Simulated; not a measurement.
# Te2Pt: the cost of one run

Computed with an electronic-structure code (DFT PBE+D3(BJ), scalar-relativistic, plane waves, PAW, unless a step's input says otherwise).

The COD entry's cell or inner coordinates are ideal or old and differ from later refinements, so a difference from it is no clean test against experiment.

3 further runs of the same task are left out: 1 that didn't finish, 2 set aside as unsound or not needed.

### Step 1. Starting point

Symmetry: P-3m1, No. 164, trigonal system. The conventional cell has a = 3.841 Å, b = 3.841 Å, c = 5.117 Å, α = 90.00°, β = 90.00°, γ = 120.00°. Around Ni (site symmetry -3m) lie 6 Te at 2.58 Å. Te (site symmetry 3m) is surrounded by 3 Ni at 2.58 Å.

Structure file:

```xyz
3
Lattice="3.8408 0.0000 0.0000 -1.9204 3.3263 0.0000 0.0000 0.0000 5.1168" Properties=species:S:1:pos:R:3 pbc="T T T"
Ni    0.0000    0.0000    0.0000
Te    0.0000    2.2175    1.3108
Te    1.9204    1.1088    3.8060
```

It is the result of an earlier relaxation at this level (volume 21.79 Å³/atom; gap on the mesh: none (metal)).

### Step 2. Ni → Pt: the starting cell

The start of Te2Pt: fractional positions of relaxed NiTe2, cell scaled by 1.020, a guess from tabulated radii.

### Step 3. Probe: one point at the start (Te2Pt)

Contents of input.yaml:

```yaml
crystal:
  lattice:
    - [3.9182617511, 0.0, 0.0]
    - [-1.9591308755, 3.3933142151, 0.0]
    - [0.0, 0.0, 5.2199985233]
  atoms:
    - { symbol: Pt, position: [0.0, 0.0, 0.0] }
    - { symbol: Te, position: [0.3333333333, 0.6666666667, 0.2561831236] }
    - { symbol: Te, position: [0.6666666667, 0.3333333333, 0.7438168764] }
basis:
  ecutwfc: 420
kpoints:
  mp_grid: { grid: [6, 6, 4] }
hamiltonian:
  xc: pbe
  dispersion: d3bj
scf:
  occupations: { method: gaussian, width: 0.1 }
output:
  forces: true
  stress: true
  eigenvalues: true
```

Launch:

```console
dft run input.yaml --threads 1 --pin off --max-ram 1331MiB --backend cpu --events-out ev --progress --plain --runs-dir out
```

**Question.** How long does this run take on 1 thread of an Arm CPU, shared host, and how much memory does it need?

About 3.2 s, with a peak of 0.34 GiB.
